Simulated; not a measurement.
**Relaxing CsW2**

The calculation used DFT PBE, scalar-relativistic, plane waves, PAW. Cutoff 420 eV, Γ-centred k mesh, Gaussian smearing, no spin polarisation in the final step.

A relaxed cell is given with its space group left out.

```
Cs W
1.0
     0.00000    5.82755    5.82755
     5.82755    0.00000    5.82755
     5.82755    5.82755    0.00000
Cs W
2 4
Cartesian
  5.8275 5.8275 5.8275
  8.7413 8.7413 8.7413
  7.2844 7.2844 7.2844
  7.2844 4.3707 4.3707
  4.3707 4.3707 7.2844
  4.3707 7.2844 4.3707
```

Energies over the elements count from the elements' standard structures at the same level, with no empirical corrections.

(1) What space group does it have?

(2) What is its formation energy per atom?

(3) Is it a metal?

Answers

(1) Fd-3m (No. 227). Conventional cell: a = 11.655 Å. Cs has 4 W at 2.52 Å; W is coordinated by 2 Cs at 2.52 Å.

(2) 6.26 eV/atom.

(3) Yes, bands cross the Fermi level on the 6×6×6 mesh.

The final run used a 6×6×6 mesh on its 6-atom cell and 0.10 eV smearing. The k mesh leaves about 4 meV/atom of noise in metals. Spin–orbit coupling is left out. The cell came from a trial start, so CsW2 may not exist in this structure.

Cost: 3 runs of about 2 core-minutes in all, on Intel Xeon Platinum 8375C (Ice Lake) (shared hosts).